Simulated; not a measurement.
Computed with DFT PBE, scalar-relativistic, plane waves, PAW. All cells share a 420 eV cutoff and Γ-centred k meshes spaced at most about 0.3 Å⁻¹ (about 0.25 or finer for metals, 2π included). No spin polarisation in the final relaxations.

Temperature and zero-point effects are left out. All come from trial cells, and lower structures may exist.

Question: Order these relaxed structures of GaS5 by energy, lowest first, with the energy over the lowest of them.
A.

```
CELL_PARAMETERS angstrom
5.97378 0.00000 0.00000
-2.98689 5.17345 0.00000
0.00000 0.00000 3.43629
ATOMIC_POSITIONS crystal
Ga 0.00000 0.00000 0.50000
S 0.00000 0.33352 0.00000
S 0.66648 0.66648 0.00000
S 0.33352 0.00000 0.00000
S 0.66667 0.33333 0.50000
S 0.33333 0.66667 0.50000
```

B.

```
CELL_PARAMETERS angstrom
6.53089 0.00000 0.00000
-3.26545 5.65592 0.00000
0.00000 0.00000 3.30599
ATOMIC_POSITIONS crystal
Ga 0.00000 0.00000 0.00000
S 0.33333 0.66667 0.00000
S 0.66667 0.33333 0.00000
S 0.50000 0.00000 0.50000
S 0.50000 0.50000 0.50000
S 0.00000 0.50000 0.50000
```

C.

```
CELL_PARAMETERS angstrom
3.33244 0.00000 0.00000
-1.66622 2.88598 0.00000
0.00000 0.00000 13.42192
ATOMIC_POSITIONS crystal
Ga 0.66667 0.33333 0.50000
S 0.00000 0.00000 0.61392
S 0.66667 0.33333 0.88181
S 0.00000 0.00000 0.00000
S 0.66667 0.33333 0.11819
S 0.00000 0.00000 0.38608
```

D.

```
CELL_PARAMETERS angstrom
5.89673 0.00000 0.00000
0.00000 5.89673 0.00000
0.00000 0.00000 6.81869
ATOMIC_POSITIONS crystal
Ga 0.50000 0.50000 0.28708
S 0.16816 0.50000 0.54629
S 0.83184 0.50000 0.54629
S 0.50000 0.16816 0.54629
S 0.50000 0.83184 0.54629
S 0.50000 0.50000 0.97948
```

Answer: D (0 meV/atom), C (78 meV/atom), A (169 meV/atom), B (236 meV/atom). Forms: D P4mm; C P-6m2; A P-62m; B P6/mmm. Counting S atoms around Ga (those within 1.25 times the shortest such distance or 1.15 times the sum of covalent radii, 1.27 where that leaves under three; a plus sign parts nearer from farther groups; the shortest distance is added where it exceeds 1.18 times the sum of covalent radii): D has Ga 1+4; C has Ga 6; A has Ga 6; B has Ga 18 from 3.7 Å. D holds S–S pairs (shortest 1.98 Å) (bonds between like non-metal atoms; other contacts aren't counted). Even the lowest lies +0.34 eV/atom against the elements.

Weakly bound directions are ill-defined at this level, which has no dispersion term (P4mm, P-6m2), and this can change margins and order among such cells. In P4mm, P-6m2, P-62m, P6/mmm an odd number of electrons in the primitive cell allows no gap without spin; a larger cell or a magnetic state could open one. A magnetic state wasn't ruled out in cells without spin, among them P4mm, P-6m2, P-62m. Cells relaxed within their symmetry can be saddle points. Some candidate types were left out of the draw beforehand, so a known form may be missing.

Time and hardware: 4 of the runs behind this (PBE cell relaxation; inputs of 6 atoms) needed 1.9 to 6.5 min of wall time each, on one thread of Intel Xeon at 2.5 GHz (Skylake/Cascade Lake). Launch command: `dft run input.yaml --threads 1 --pin off --max-ram 2560MiB --backend cpu --events-out ev --progress --plain --runs-dir out`. The hosts were shared with other jobs. The program was a development build.
